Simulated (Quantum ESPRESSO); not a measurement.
RuN:

```
Ru N
1.0
     3.34373    0.00000    0.00000
    -1.67187    2.89576    0.00000
     0.00000    0.00000    4.66035
Ru N
2 2
Direct
  0.00000 0.00000 0.00000
  0.00000 0.00000 0.50000
  0.33333 0.66667 0.25000
  0.66667 0.33333 0.75000
```

The cell comes from a database or a generator and needn't be the stable form of this composition.

Alike in all runs: program Quantum ESPRESSO 7.5; functional PBEsol; potentials or basis GBRV 1.5 PBEsol; cutoff 612 eV; density cutoff 4898 eV; k mesh 7 × 7 × 4; occupations gaussian, width 0.05 eV; hubbard terms Ru d U = 7 eV.

Starts and where they ended:

```tsv
start	free energy over the lowest (meV/atom)	net moment (μB)	site or absolute moments (μB)	gap
collinear spin, ferrimagnetic start of up to 5 μB; state ferri; occupations atomic	454.9	0.00	Ru +2.34, -2.34; N -0.00	none (metal or under the smearing width)
collinear spin, ferromagnetic start of up to 5 μB; state fm; occupations atomic	373.9	6.28	Ru +2.55; N +0.01	none (metal or under the smearing width)
no spin polarisation; state nm; occupations atomic	0.0	-	-	none (metal or under the smearing width)
collinear spin, antiferromagnetic start of up to 5 μB; state afm; occupations atomic	454.9	0.00	Ru +2.34, -2.34; N -0.00	none (metal or under the smearing width)
collinear spin, zero start; state nm spin; fixed moment 0; occupations atomic	0.0	0.00	absolute 0.00	-
```

The spin-polarised runs without a constraint all converged, yet they end up to 81 meV/atom apart: a converged run can sit in a state that isn't the lowest. A still lower state may exist.

Caveats: the cell is far from rest, so the order of the states can change on relaxing; U without spin polarisation on a metal has little footing (some runs); the total moment is fixed, so each spin has its own Fermi level (some runs).

Cost: 5 timed runs behind this (PBEsol+U single point; inputs of 4 atoms) took 24 s to 1.8 min of wall time each (median 58 s), on 2 MPI ranks of Intel Xeon Platinum 8259CL (Skylake/Cascade Lake). The hosts were shared with other jobs.
